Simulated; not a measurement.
# Is this Si5Sn stable against decomposition?

These are results of DFT PBE, scalar-relativistic, plane waves, PAW, not measurements. Settings: cutoff 420 eV, Γ-centred meshes spaced at most about 0.3 Å⁻¹, and about 0.25 Å⁻¹ or finer for metals (2π included), Gaussian smearing. No spin polarisation.

Energies over the elements count from the elements' standard structures at the same level, with no fitted energy shifts. The references include grey tin.

Temperature and zero-point effects are left out.

The only competitors are the elements: no database compound of this system was among the rivals.

The candidate was reached from: Si and Sn ordered on hcp sites.

```xyz
6
Lattice="3.5652 0.0000 0.0000 -1.7826 3.0876 0.0000 0.0000 0.0000 10.1768" Properties=species:S:1:pos:R:3 pbc="T T T"
Si    0.0000    0.0000    6.7063
Si    0.0000    0.0000    3.4705
Si    0.0000    2.0584    7.9965
Si    0.0000    2.0584    2.1803
Si    0.0000    2.0584    5.0884
Sn    0.0000    0.0000    0.0000
```

Question: Is it stable, and against what?

Answer: Not stable. Its formation energy is 0.373 eV/atom. The lowest competing mixture at this composition is this:

```
phase  space group   source  share of atoms  ΔE_f (eV/atom)
   Si            -  element          0.8333         -0.0007
   Sn            -  element          0.1667           0.000
```

The lowest database cell of Si (-0.0007) lies slightly below the reference, hence the non-zero entry.

The mixture lies at -0.001 eV/atom, and the candidate lies 0.37 eV/atom above it. The candidate matches no cell in the subsets of the Crystallography Open Database and the Materials Project at hand. A phase this far over the hull is unlikely to be made.
